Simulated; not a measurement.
## Structure optimisation: platinum, dhcp

Level of theory: DFT, RPBE, plane waves (420 eV) with PAW, scalar-relativistic. (PAW data from PBE, frozen cores regenerated.)

k-point mesh 13×13×4, Fermi-Dirac smearing 0.1 eV, no spin polarisation. Cell and atoms relax.

Starting structure:

```
CELL_PARAMETERS angstrom
2.77405 0.00000 0.00000
-1.38702 2.40239 0.00000
0.00000 0.00000 9.06004
ATOMIC_POSITIONS crystal
Pt 0.00000 0.00000 0.00000
Pt 0.00000 0.00000 0.50000
Pt 0.33333 0.66667 0.25000
Pt 0.66667 0.33333 0.75000
```

Problem. What cell does the relaxation end in?

Solution. P6_3/mmc with a = 2.807 Å, c = 9.376 Å (c/a = 3.341); 15.99 Å³ per atom against 15.09 at the start (5.9 %).

Problem. How much energy does the relaxation gain?

Solution. 41.7 meV per atom.

Cost: the RPBE relaxation behind this (4 atoms in its input) took 11 s of wall time on 2 threads of Intel Xeon 6975P-C (Granite Rapids). The host was shared, so the time is rough. The program was a development build.
